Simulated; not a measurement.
**LuAsO₄ (zircon structure)**

Computed with an electronic-structure code (plane waves, PAW, 500 eV cutoff): r²SCAN, scalar-relativistic, no spin polarisation, 4×4×4 k-mesh, Gaussian smearing of 0.05 eV. The datasets are the program's generated set soft_2.

```
As Lu O
1.0
    -3.47871    3.47871    3.11690
     3.47871   -3.47871    3.11690
     3.47871    3.47871   -3.11690
As Lu O
2 2 8
Cartesian
  0.0000 0.0000 3.1169
  3.4787 0.0000 1.5585
  0.0000 3.4787 1.5585
  0.0000 0.0000 0.0000
  3.4787 2.2056 -1.1059
  3.4787 1.2731 2.6643
  3.4787 -1.2731 2.6643
  0.0000 1.2731 2.0110
  1.2731 0.0000 4.2228
  4.7518 0.0000 0.4526
  2.2056 0.0000 0.4526
  2.2056 3.4787 1.1059
```

The start was a prototype's sites filled with these elements; the Crystallography Open Database holds the compound in this structure.

The cell is relaxed to zero pressure at this level.

Elastic constants come from the stress of slightly strained cells with relaxed atoms, in GPa, Voigt order xx, yy, zz, yz, xz, xy in the Cartesian frame of the vectors above.

```
272  45 102   0   0   0
 45 272 102   0   0   0
102 102 351   0   0   0
  0   0   0  74   0   0
  0   0   0   0  74   0
  0   0   0   0   0  25
```

**Question.** Is the crystal mechanically stable, and what are its polycrystalline moduli?

**Answer.** Stable against homogeneous strain: the smallest eigenvalue of the tensor is 25 GPa. Hill averages: K = 151 GPa, G = 68 GPa, E = 177 GPa, ν = 0.31.

The equation of state, an independent route, gives B0 = 148 GPa; its match is the Reuss value, 148 GPa, which holds for uniform pressure.

Run time: 5 min on 4 threads of Intel(R) Xeon(R) Platinum 8488C (Sapphire Rapids) (shared host), peak memory 1.3 GiB.

For elements this heavy, spin–orbit coupling would shift levels and gaps; it isn't included here.
